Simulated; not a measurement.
input.yaml

```yaml
crystal:
  lattice:
    - [-1.5465756364, 1.5465756364, 1.5465756364]
    - [1.5465756364, -1.5465756364, 1.5465756364]
    - [1.5465756364, 1.5465756364, -1.5465756364]
  atoms:
    - { symbol: Si, position: [0.0, 0.0, 0.0] }
hamiltonian:
  xc: rpbe
  pseudopotentials:
    kind: paw
    paw:
      Si: "pseudopotentials/Si.paw"
basis:
  ecutwfc: 420
  fft_grid_basis: typed
kpoints:
  mp_grid: { grid: [23, 23, 23], shift: [0, 0, 0] }
magnetization:
  spin_polarized: false
scf:
  occupations: { method: fermi_dirac, width: 0.1 }
```

Terminal output

```
Engine: dft, x86_64-unknown-linux-gnu
Pseudopotentials: kind: paw
Pseudopotential: Si, paw, valence charge 4, recommended cutoff 420 eV (normal) 
Functional definition: RPBE
  parameter kappa = 0.804
  parameter beta = 0.06672455060314922
  exchange = rpbe_x(kappa = kappa, mu = beta*pi^2/3)
  correlation = pbe_c(beta = beta)
Crystal: 1 atoms, lattice volume = 14.797 Å³
Basis set: ecut = 420 eV, 321 PW (Γ)
Bands: 6, of which v1, the nominal top of the filled ones, is band 2 counted from 1 (1 counted from 0)
Symmetry: 48 space group operations
Space group: Im-3m (ITA 229), of the structure as read, at distance tolerance 2.5e-5 Å
k-points: 364 of 12167
Non-local potential: Si, projectors of the file, l = 0: 2, l = 1: 2, l = 2: 2
PAW form: soft (Blöchl's): semilocal exchange-correlation on the pseudo side does not see the compensation charge
PAW frozen core: Si, regenerated for the run's functional, and the local potential with it (the file was generated under x = pbe(κ = 0.804, μ = 0.2195149727645171), c = pbe(β = 0.06672455060314922))
PAW one-centre angular grid: Si, 110 points (default); XC on 64 Gauss nodes
Initial density: superposition of atomic densities (neutral atoms: chi_scale 0, normalization atom), corrected by the library's trained network
Initial wavefunctions: pseudopotential atomic-orbital guess
Functional: x = rpbe, c = pbe(β = 0.06672455060314922)
SCF iter   1: F=—  HF=-638.356606 eV  |F-HF|=—  |Δ(HF+E_count)|=         —  Δρ=3.24e-3  dr2=1.33e-3  ethr=1.77e-3  ⟨swp⟩=5.0  Hψ=20709  notcnv=0
SCF iter   2: F=—  HF=-638.356339 eV  |F-HF|=—  |Δ(HF+E_count)|=   2.67e-4  Δρ=1.51e-3  dr2=2.75e-4  ethr=3.33e-5  ⟨swp⟩=1.1  Hψ=5150  notcnv=0
SCF iter   3: F=—  HF=-638.356300 eV  |F-HF|=—  |Δ(HF+E_count)|=   3.86e-5  Δρ=7.75e-5  dr2=6.27e-7  ethr=6.88e-6  ⟨swp⟩=2.0  Hψ=2855  notcnv=0
SCF iter   4: F=—  HF=-638.356300 eV  |F-HF|=—  |Δ(HF+E_count)|=   2.17e-7  Δρ=1.98e-5  dr2=4.26e-8  ethr=1.57e-8  ⟨swp⟩=2.1  Hψ=2882  notcnv=0
iter 5 did not close the SCF: its close was put off for the readings that it lacked (scf_convergence_deferred on its scf_iter line)
SCF iter   5: F=-638.356300 eV  HF=-638.356300 eV  |F-HF|=2.52e-10  |Δ(HF+E_count)|=   4.73e-9  Δρ=3.33e-6  dr2=1.25e-9  ethr=1.07e-9  ⟨swp⟩=1.2  Hψ=2208  notcnv=0
SCF iter   6: F=-638.356300 eV  HF=-638.356300 eV  |F-HF|=2.16e-12  |Δ(HF+E_count)|=  1.85e-10  Δρ=3.14e-7  dr2=1.06e-11  ethr=3.14e-11  ⟨swp⟩=1.0  Hψ=5989  notcnv=0
SCF 1 converged in 6 iterations: F = -638.356300 eV  dr2 = 1.06e-11
SCF converged after 6 iterations
Free energy (F): -638.356300 eV
Harris-Foulkes:  -638.356300 eV  (|F-HF|=2.16e-12)
Internal energy: -638.340955 eV  (E = F + TS)
E sigma→0 (E₀):  -638.348628 eV
Entropy (-TS):   -0.015345 eV (-15.345 meV/atom)
Fermi energy:    10.369241 eV
--- Per-component energies (eV) ---
  E_band       = 19.517021
  E_kinetic    = 40.451119
  E_local      = 2.509676  (includes V_loc(G=0)·N_el)
  E_nonlocal   = 24.766574
  E_hartree    = 0.401206
  E_xc         = -55.870907
  E_vxc        = -47.440584  (∫ρ·V_xc dr)
  E_paw        = -515.039934  (= ΣΔE_a)
  E_vpaw       = -1.572186  (= ΣTr[D̂ρ^β])
  E_aug_tail   = 0.000007  (compensation charges beyond the density's cutoff)
  E_ewald      = -135.534714
  E_core_change = -0.023983  (= ΣΔE_core)
  E_smearing   = -0.015345  (= −TS)
  E_closure    = 0.000000  (closes the sum)
  Σ components = -638.356300   (vs F -638.356300, Δ=0.00e0)
```

Run time: the run behind this took 0.64 s of wall time on 2 threads of AMD EPYC 9R45 (Zen 5). The host was shared, and the program was a development build.
